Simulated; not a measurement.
Here is an unrelaxed guess for TaTiN.

```yaml
crystal:
  lattice:
    - [3.58490, 0.00000, 0.00000]
    - [0.00000, 3.58490, 0.00000]
    - [0.00000, 0.00000, 7.02751]
  atoms:
    - { symbol: Ti, position: [0.50000, 0.00000, 0.22186] }
    - { symbol: Ti, position: [0.00000, 0.50000, 0.77814] }
    - { symbol: Ta, position: [0.50000, 0.50000, 0.00000] }
    - { symbol: Ta, position: [0.00000, 0.00000, 0.00000] }
    - { symbol: N, position: [0.00000, 0.50000, 0.34887] }
    - { symbol: N, position: [0.50000, 0.00000, 0.65113] }
```

These are results of DFT PBE, scalar-relativistic, plane waves, PAW, not measurements. Plane waves to 420 eV, a k mesh through Γ of 6×6×4 on the computed 6-atom cell and Gaussian smearing (0.10 eV); collinear spin from starting moments 1.0 -1.0 0.0 0.0 0.0 0.0 μB.

Formation energies are uncorrected and refer to the elements' standard structures at the same level (N₂ as a molecule).

Q: How far from equilibrium is it?

A: The pressure is 30.3 GPa (the mean over three directions, positive in compression), the largest force is 12.40 eV/Å, and the energy is +2.20 eV/atom against the elements. The shortest distance is 2.38 Å.

Q: How much does it gain on relaxing, and where does it end?

A: Relaxing gains about 2.1 eV/atom (the start's value is from the coarse mesh, so the gain is rough) in 18 ionic steps and ends at +0.12 eV/atom on the finer mesh. The symmetry stays P4/nmm (No. 129). The volume per atom shrinks by 12.2 %, from 15.1 to 13.2 Å³. The shortest distance goes from 2.38 Å (Ta–Ti) to 2.14 Å (Ti–N). The ratio c/a of the conventional cell changes by a factor of 0.88. Conventional cell: a = 3.585 Å, c = 6.170 Å. Ti is surrounded by 1 N at 2.14 Å, 4 N at 2.60 Å, 4 Ta at 2.92 Å and 4 Ti at 2.97 Å; around Ta lie 4 N at 2.48 Å, 4 Ta at 2.53 Å, 4 Ti at 2.92 Å and 4 Ta at 3.58 Å; around N lie 1 Ti at 2.14 Å, 4 Ta at 2.48 Å and 4 Ti at 2.60 Å.

The last run used a 10×10×6 mesh (in the run's order of axes) for its 6-atom cell and Gaussian smearing of 0.10 eV. These runs have no spin–orbit coupling, which can matter for Ta. The relaxation can't lower the symmetry of the start. A structure relaxed within its symmetry needn't be a true minimum. Another cell of TaTiN relaxed alike, in P4/mmm, lies 1.05 eV/atom lower, so this cell isn't the stable form at this level.

Wall times, where recorded: PBE single point (6 atoms), 1.9 min; PBE cell relaxation (3 runs, 3 to 6 atoms), 2.6 to 16 min each. They ran on one thread of AMD EPYC (Zen 3). Launch command: `dft run input.yaml --threads 1 --pin off --max-ram 2560MiB --backend cpu --events-out ev --progress --plain --runs-dir out`. The times give a sense of scale, and aren't a controlled comparison. The hosts were shared, and the program was a development build.
